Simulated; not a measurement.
Li4GeN2 (Cm) at 2 levels of theory

One geometry, relaxed with PBE; plane waves with PAW potentials, scalar-relativistic. No spin polarisation. Gaps are the least over mesh and band path; pressure is positive in compression.

```
Li Ge N
1.0
     5.27168   -1.61577   -0.00961
     5.27168    1.61577   -0.00961
    -2.22469    0.00000    4.90850
Li Ge N
4 1 2
Direct
  0.85363 0.85363 0.63551
  0.99450 0.99450 0.38547
  0.45252 0.45252 0.95517
  0.63430 0.63430 0.78812
  0.28527 0.28527 0.18883
  0.83972 0.83972 0.00512
  0.44006 0.44006 0.54179
```

| level | cutoff (eV) | k mesh | gap (eV) | pressure (GPa) |
| --- | --- | --- | --- | --- |
| PBE | 420 | 10×10×6 | 1.17 | 0.0 |

Problem. What comes out on the same cell with r2SCAN?

Solution.
| level | cutoff (eV) | k mesh | gap (eV) | pressure (GPa) |
| --- | --- | --- | --- | --- |
| r2SCAN | 500 | 10×10×6 | 1.47 | -2.0 |

It was reached by relaxing an invented guess, and it needn't be the stable form of this composition.

Timing: 4 of the runs behind this (inputs of 7 atoms; 1 unconverged or failed) lasted 32 s to 3.2 min of wall time each, on one thread of Intel Xeon 6975P-C (Granite Rapids). The hosts were shared, so the times are rough. The program was a development build.
